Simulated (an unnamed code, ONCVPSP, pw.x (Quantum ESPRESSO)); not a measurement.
Equation-of-state test of one ONCV potential (tungsten)

- Element: W
- Generator: ONCVPSP 4.0.1.1 (patched build)
- Type: optimised norm-conserving Vanderbilt (ONCV)
- Functional: PBE
- Relativity: scalar-relativistic
- Frozen core: [Kr] 4d10 4f14
- Valence charge: 14
- Reference configuration: 5s2 5p6 5d4 6s2
- Partial waves: 5s+6s: rc 1.45 bohr, ncon 3, nbas 7, qcut 7.4 1/bohr, 2 projectors; 5p: rc 1.80 bohr, ncon 4, nbas 8, qcut 7 1/bohr, 1 projector; 5d: rc 1.45 bohr, ncon 4, nbas 7, qcut 6.3 1/bohr, local
- Local potential: the d channel
- Core correction: Teter function fitted to the true core (icmod 2), fcfact 0.45

Atomic tests: cutoffs needed: 22 Ha and 26 Ha (the cutoffs (Ha) at which the residual kinetic energy of the hardest occupied pseudo-wave falls to 1 and 0.1 mHa per electron); ghost test: no bound ghost flagged; GHOST(+) flagged for p at 341.3 eV; largest excitation error: -373 meV (all-electron minus pseudo) for 5s1 5p6 5d4 6s2, out of 4 test configurations.

Crystal test: fcc W in pw.x 7.5, no spin, 14³ k-points, Fermi–Dirac smearing 0.01 Ry, cutoffs 60/240 Ry. The reference is all-electron LAPW (unnamed code) with the same functional, mesh and smearing; V0 and B0 come from Birch–Murnaghan fits to the pressures at five volumes. Errors are pseudo minus all-electron; Δ is the rms difference of the E(V) curves that follow from these fits, minima aligned, over ±6 % about the mean V0. Mesh and smearing are coarse, so the numbers serve the comparison and aren't converged zero-temperature values; the lattice is a test structure that the element need not adopt.

```json
{"V (Å³/atom)": "15.654", "P all-electron (GPa)": "15.90", "P pseudo (GPa)": "24.40"}
{"V (Å³/atom)": "16.066", "P all-electron (GPa)": "7.42", "P pseudo (GPa)": "15.91"}
{"V (Å³/atom)": "16.478", "P all-electron (GPa)": "-0.06", "P pseudo (GPa)": "8.38"}
{"V (Å³/atom)": "16.890", "P all-electron (GPa)": "-6.66", "P pseudo (GPa)": "1.69"}
{"V (Å³/atom)": "17.302", "P all-electron (GPa)": "-12.47", "P pseudo (GPa)": "-4.25"}
```

All-electron: a0 = 4.039 Å (V0 = 16.47 Å³/atom), B0 = 280.9 GPa.

Pseudopotential: mean pressure error (GPa): +8.40; a0 (Å): 4.082; a0 error (%): +1.06; B0 error (%): -10.4; Δ (meV/atom): 30.4. This is a poor potential for the solid.

At the middle volume, how do free energy and pressure move when the wave cutoff is lowered (ecutrho kept at four times it)?

```tsv
cutoff (Ry)	shift of F (meV/atom)	shift of P (GPa)
27	+3254.5	-95.86
36	+560.4	-29.08
48	+18.4	-2.08
```

Input at the middle volume:

```
&control
  calculation='scf', prefix='x', pseudo_dir='./', outdir='./tmp', tstress=.true., disk_io='none'
/
&system
  ibrav=0, nat=1, ntyp=1, ecutwfc=60, ecutrho=240, nbnd=15,
  occupations='smearing', smearing='fd', degauss=0.01
/
&electrons
  conv_thr=1e-09, mixing_beta=0.4, electron_maxstep=70
/
ATOMIC_SPECIES
W 1.0 W.UPF
CELL_PARAMETERS angstrom
  0.00000000 2.01972156 2.01972156
  2.01972156 0.00000000 2.01972156
  2.01972156 2.01972156 0.00000000
ATOMIC_POSITIONS crystal
W 0.0000 0.0000 0.0000
K_POINTS automatic
14 14 14 0 0 0
```

```bash
pw.x < W.scf.in > W.scf.out
```

Lines of the output:

```
Message from routine setup:
     using ibrav=0 with symmetry is DISCOURAGED, use correct ibrav instead
     lattice parameter (alat)  =       5.3977  a.u.
     unit-cell volume          =     111.1991 (a.u.)^3
     number of electrons       =        14.00
     number of Kohn-Sham states=           15
     kinetic-energy cutoff     =      60.0000  Ry
     charge density cutoff     =     240.0000  Ry
     scf convergence threshold =      1.0E-09
     Exchange-correlation= PBE
     number of k points=   104  Fermi-Dirac smearing, width (Ry)=  0.0100
     iteration #  1     ecut=    60.00 Ry     beta= 0.40
     total energy              =    -156.13670199 Ry
     estimated scf accuracy    <       0.02998967 Ry
     iteration #  2     ecut=    60.00 Ry     beta= 0.40
     total energy              =    -156.13735840 Ry
     estimated scf accuracy    <       0.00409503 Ry
     iteration #  3     ecut=    60.00 Ry     beta= 0.40
     total energy              =    -156.13797517 Ry
     estimated scf accuracy    <       0.00020741 Ry
     iteration #  4     ecut=    60.00 Ry     beta= 0.40
     total energy              =    -156.13798864 Ry
     estimated scf accuracy    <       0.00000670 Ry
     iteration #  5     ecut=    60.00 Ry     beta= 0.40
     total energy              =    -156.13799071 Ry
     estimated scf accuracy    <       0.00000082 Ry
     iteration #  6     ecut=    60.00 Ry     beta= 0.40
     total energy              =    -156.13799079 Ry
     estimated scf accuracy    <       0.00000003 Ry
     iteration #  7     ecut=    60.00 Ry     beta= 0.40
     the Fermi energy is    21.2751 ev
!    total energy              =    -156.13799080 Ry
     estimated scf accuracy    <          6.3E-10 Ry
     smearing contrib. (-TS)   =      -0.00534201 Ry
     The total energy is F=E-TS. E is the sum of the following terms:
     one-electron contribution =     -17.79087210 Ry
     hartree contribution      =      16.94176646 Ry
     xc contribution           =     -37.56036379 Ry
     ewald contribution        =    -117.72317937 Ry
     convergence has been achieved in   7 iterations
          total   stress  (Ry/bohr**3)                   (kbar)     P=       83.79
     Message from routine punch:
     Nothing written, as per user request (disk_io='none')
```

The run at the middle volume (104 k-points, 7 iterations) took about 30 s on one core of a shared host (Neoverse-N1, 64 threads, 124 GiB, load 59).
